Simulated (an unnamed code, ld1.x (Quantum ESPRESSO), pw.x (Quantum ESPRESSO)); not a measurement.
**What a changed setting does to a pw.x run (bcc Si)**

Potential: norm-conserving RRKJ (Kleinman–Bylander form), ld1.x (Quantum ESPRESSO) 7.5, LDA (PW92); core [Ne], reference 3s2 3p2; waves: 3s (bound): rc 1.45 bohr; 3p (bound): rc 1.70 bohr; 3d channel at -0.15 Ry: rc 1.45 bohr; local part: the d channel; core correction: a·sin(br)/r model core inside 0.90 bohr; rho0 0.001.

The reference run (k-mesh 15³, cutoffs 85/340 Ry, Fermi–Dirac 0.01 Ry, mixing_beta 0.4, conv_thr 1e-9, no spin) gives -0.95 GPa at 14.087 Å³/atom, where all-electron LAPW gives 0.22 GPa. This run, with its own iteration cap, changes tot_charge to -2, a wrong or extreme entry chosen on purpose.

```
&control
  calculation='scf', prefix='x', pseudo_dir='./', outdir='./tmp', tstress=.true., disk_io='none'
/
&system
  ibrav=0, nat=1, ntyp=1, ecutwfc=85, ecutrho=340, nbnd=9,
  occupations='smearing', smearing='fd', degauss=0.01, tot_charge=-2
/
&electrons
  conv_thr=1e-09, mixing_beta=0.4, electron_maxstep=70
/
ATOMIC_SPECIES
Si 1.0 Si.UPF
CELL_PARAMETERS angstrom
  -1.52143303 1.52143303 1.52143303
  1.52143303 -1.52143303 1.52143303
  1.52143303 1.52143303 -1.52143303
ATOMIC_POSITIONS crystal
Si 0.0000 0.0000 0.0000
K_POINTS automatic
15 15 15 0 0 0
```

```bash
pw.x < Si.scf.in > Si.scf.out
```

How does the run end?

It converges in 6 iterations; the free energy moves by +24.79 eV/atom and the pressure by +347.04 GPa. The cell is charged against a uniform background, so energy and pressure depend on the zero of the potential and are not those of the crystal.

```
Message from routine setup:
     using ibrav=0 with symmetry is DISCOURAGED, use correct ibrav instead
     lattice parameter (alat)  =       4.9798  a.u.
     unit-cell volume          =      95.0638 (a.u.)^3
     number of electrons       =         6.00
     number of Kohn-Sham states=            9
     kinetic-energy cutoff     =      85.0000  Ry
     charge density cutoff     =     340.0000  Ry
     scf convergence threshold =      1.0E-09
     Exchange-correlation= PW
     number of k points=   120  Fermi-Dirac smearing, width (Ry)=  0.0100
     iteration #  1     ecut=    85.00 Ry     beta= 0.40
     total energy              =     -11.06659217 Ry
     estimated scf accuracy    <       0.00925167 Ry
     iteration #  2     ecut=    85.00 Ry     beta= 0.40
     total energy              =     -11.06581731 Ry
     estimated scf accuracy    <       0.00212801 Ry
     iteration #  3     ecut=    85.00 Ry     beta= 0.40
     total energy              =     -11.06607144 Ry
     estimated scf accuracy    <       0.00003282 Ry
     iteration #  4     ecut=    85.00 Ry     beta= 0.40
     total energy              =     -11.06607668 Ry
     estimated scf accuracy    <       0.00000030 Ry
     iteration #  5     ecut=    85.00 Ry     beta= 0.40
     total energy              =     -11.06607674 Ry
     estimated scf accuracy    <       0.00000003 Ry
     iteration #  6     ecut=    85.00 Ry     beta= 0.40
     the Fermi energy is    14.0312 ev
!    total energy              =     -11.06607674 Ry
     estimated scf accuracy    <          6.4E-10 Ry
     smearing contrib. (-TS)   =      -0.00205150 Ry
     The total energy is F=E-TS. E is the sum of the following terms:
     one-electron contribution =       8.49501641 Ry
     hartree contribution      =       0.06553218 Ry
     xc contribution           =      -9.49833433 Ry
     ewald contribution        =     -10.12623951 Ry
     convergence has been achieved in   6 iterations
          total   stress  (Ry/bohr**3)                   (kbar)     P=     3460.85
     Message from routine punch:
     Nothing written, as per user request (disk_io='none')
```

The run took about 14 s on one core of a shared host (Neoverse-V1, 32 threads, 247 GiB, load 14).
